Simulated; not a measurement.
## What DFT gives for Na4ZnP2

```
CELL_PARAMETERS angstrom
2.79700 4.84128 -0.00990
-2.79610 4.84076 0.01535
-2.83637 1.61839 8.90871
ATOMIC_POSITIONS crystal
Zn 0.01484 0.96731 0.99198
Na 0.37452 0.25685 0.14295
Na 0.56717 0.81602 0.82119
P 0.12467 0.83421 0.21699
P 0.85149 0.20489 0.73100
Na 0.20329 0.61560 0.61956
Na 0.81356 0.41782 0.36538
```

The numbers come from plane-wave PAW DFT: r2SCAN, no spin polarisation, 500 eV, 4×4×2 (shifted by 0.5, 0.5, 0 steps) k points, fermi-dirac occupations (width 0.1 eV). Nothing was relaxed.

**Forces.** The largest is on Zn1: 3.72 eV/Å, components (-0.57, -0.16, -3.67). It makes 171° with the line to a nearest neighbour, P4 at 2.02 Å, pointing away from it.
**Electronic structure.** The gap on the k mesh is 1.01 eV; the mesh may miss the band edges, so the true gap of this level can be smaller.
**Formation energy.** -0.27 eV an atom against the elements' usual phases (free molecules for gases, crystals otherwise, with no correction for O₂ or N₂), so it is bound against them; other compounds may still compete. Relaxing would lower it.
**Band edges.** Within 0.7 eV of the edges, the states project mainly on P p (89 %) below the gap and on Na s (55 %), P p (19 %) and P s (14 %) above it.
**Charges.** Bader charges in e: Na +0.84, Zn +0.07, P -1.82 to -1.60. In the mean Na gives up most and P takes most.
**Stress.** The pressure is -3.0 GPa (compression positive), so with the atoms held at these fractions the cell would first shrink; the forces are large, so a full relaxation may end otherwise. The principal stresses -4.4, -4.1, -0.6 GPa differ, so its shape would change too.

Origin: a cell with some sites substituted, so it need not be a known compound. Caveats: an odd or shifted mesh can miss the band edges, so this level's true gap may be smaller; atoms or cell far from equilibrium.

Run time: the run behind this (7 atoms in its input) needed 61 s on 2 threads (processor not recorded). The program was a development build.
